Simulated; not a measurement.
All numbers below come from an electronic-structure code, DFT PBE, scalar-relativistic, plane waves, PAW. All cells share a 420 eV cutoff and Γ-centred k meshes spaced at most about 0.3 Å⁻¹ (about 0.25 or finer for metals, 2π included). No spin polarisation in the final relaxations.

Temperature and zero-point effects are left out. All come from trial cells, and lower structures may exist.

Question: Order these relaxed structures of GeW2 by energy, lowest first, with the energy over the lowest of them.
A.

```xyz
3
Lattice="3.0769 0.0000 0.0000 0.0000 3.0769 0.0000 0.0000 0.0000 5.4700" Properties=species:S:1:pos:R:3 pbc="T T T"
Ge    0.0000    0.0000    0.0000
W     1.5384    1.5384    1.5061
W     1.5384    1.5384    3.9640
```

B.

```xyz
3
Lattice="4.6441 0.0000 0.0000 -2.3221 4.0219 0.0000 0.0000 0.0000 2.6848" Properties=species:S:1:pos:R:3 pbc="T T T"
Ge    0.0000    0.0000    0.0000
W     2.3221    1.3406    1.3424
W     0.0000    2.6813    1.3424
```

C.

```xyz
6
Lattice="3.7668 0.0000 0.0000 0.0000 3.7668 0.0000 0.0000 0.0000 6.8228" Properties=species:S:1:pos:R:3 pbc="T T T"
Ge    1.8834    0.0000    1.9980
Ge    0.0000    1.8834    4.8248
W     0.0000    0.0000    0.0000
W     1.8834    1.8834    0.0000
W     1.8834    0.0000    4.5864
W     0.0000    1.8834    2.2364
```

D.

```xyz
6
Lattice="0.0000 3.7552 3.7552 3.7552 0.0000 3.7552 3.7552 3.7552 0.0000" Properties=species:S:1:pos:R:3 pbc="T T T"
Ge    3.7552    3.7552    3.7552
Ge    5.6328    5.6328    5.6328
W     0.9388    0.9388    0.9388
W     0.9388    2.8164    2.8164
W     2.8164    2.8164    0.9388
W     2.8164    0.9388    2.8164
```

Answer: C (0 meV/atom), D (424 meV/atom), B (523 meV/atom), A (582 meV/atom). Forms: C Cu2Sb type, P4/nmm; D cubic Laves (C15) type, Fd-3m; B P6/mmm; A P4/mmm. Counting Ge atoms around W (those within 1.25 times the shortest such distance or 1.15 times the sum of covalent radii, 1.27 where that leaves under three; a slash parts the counts of unlike sites): C has W 4/5; D has W 6; B has W 6; A has W 4. Even the lowest lies +0.35 eV/atom against the elements.

Spin–orbit coupling, which can matter for W, is left out. Cells relaxed within their symmetry can be saddle points. Some candidate types were left out of the draw beforehand, so a known form may be missing.

Run times: 4 of the runs behind this (PBE cell relaxation; inputs of 3 to 6 atoms) took 2.1 to 5.6 min of wall time each, on one thread of Intel Xeon at 2.5 GHz (Skylake/Cascade Lake). Launch command: `dft run input.yaml --threads 1 --pin off --max-ram 2560MiB --backend cpu --events-out ev --progress --plain --runs-dir out`. The hosts were shared, and the program was a development build.
